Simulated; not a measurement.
Relaxing BeV3

The calculation used DFT PBE, scalar-relativistic, plane waves, PAW. Cutoff 420 eV, Γ-centred k mesh, Gaussian smearing, no spin polarisation in the final step.

The start puts BeV3 on the Li3N structure type (P6/mmm, No. 191), with Be in place of N, V in place of Li, at a guessed volume.

```
Be V
1.0
     3.75628    0.00000    0.00000
    -1.87814    3.25303    0.00000
     0.00000    0.00000    3.96436
Be V
1 3
Direct
  0.00000 0.00000 0.00000
  0.00000 0.00000 0.50000
  0.33333 0.66667 0.00000
  0.66667 0.33333 0.00000
```

Cell and atoms relax at zero pressure; the relaxation can't lower the symmetry of the start. After a coarse first stage the cell is made exact in the group found at 0.06 Å.

Formation energies are uncorrected and refer to the elements' standard structures at the same level.

Q: Describe the relaxed structure.

A: It keeps P6/mmm (No. 191). The result has the Li3N structure. Conventional cell: a = 3.994 Å, c = 4.220 Å. Around Be lie 2 V at 2.11 Å and 6 V at 2.31 Å; V on Wyckoff site b (1 atom of the primitive cell) is coordinated by 2 Be at 2.11 Å; around V on Wyckoff site c (2 atoms of the primitive cell) lie 3 Be at 2.31 Å and 3 V at 2.31 Å.

```cif
data_structure
_symmetry_space_group_name_H-M 'P6/mmm'
_symmetry_Int_Tables_number 191
_cell_length_a 3.9941
_cell_length_b 3.9941
_cell_length_c 4.2199
_cell_angle_alpha 90.000
_cell_angle_beta 90.000
_cell_angle_gamma 120.000
_cell_volume 58.30
loop_
_atom_site_label
_atom_site_type_symbol
_atom_site_symmetry_multiplicity
_atom_site_Wyckoff_symbol
_atom_site_fract_x
_atom_site_fract_y
_atom_site_fract_z
_atom_site_occupancy
Be1 Be 1 a 0.00000 0.00000 0.00000 1
V1 V 1 b 0.00000 0.00000 0.50000 1
V2 V 2 c 0.33333 0.66667 0.00000 1
```

Q: What are its volume, energy, density and gap?

A: The volume per atom is 14.57 Å³, the density is 4.61 g/cm³ and the energy over the elements is 0.89 eV/atom. The gap on the 12×12×12 mesh is 0 eV (a metal).

The final run used a 12×12×12 mesh on its 4-atom cell and 0.10 eV smearing. For metals, differences of a few meV/atom aren't resolved. A structure relaxed within its symmetry needn't be a true minimum.

Cost: 3 runs of about 0.86 core-minutes in all, on Arm Neoverse V2 (shared hosts).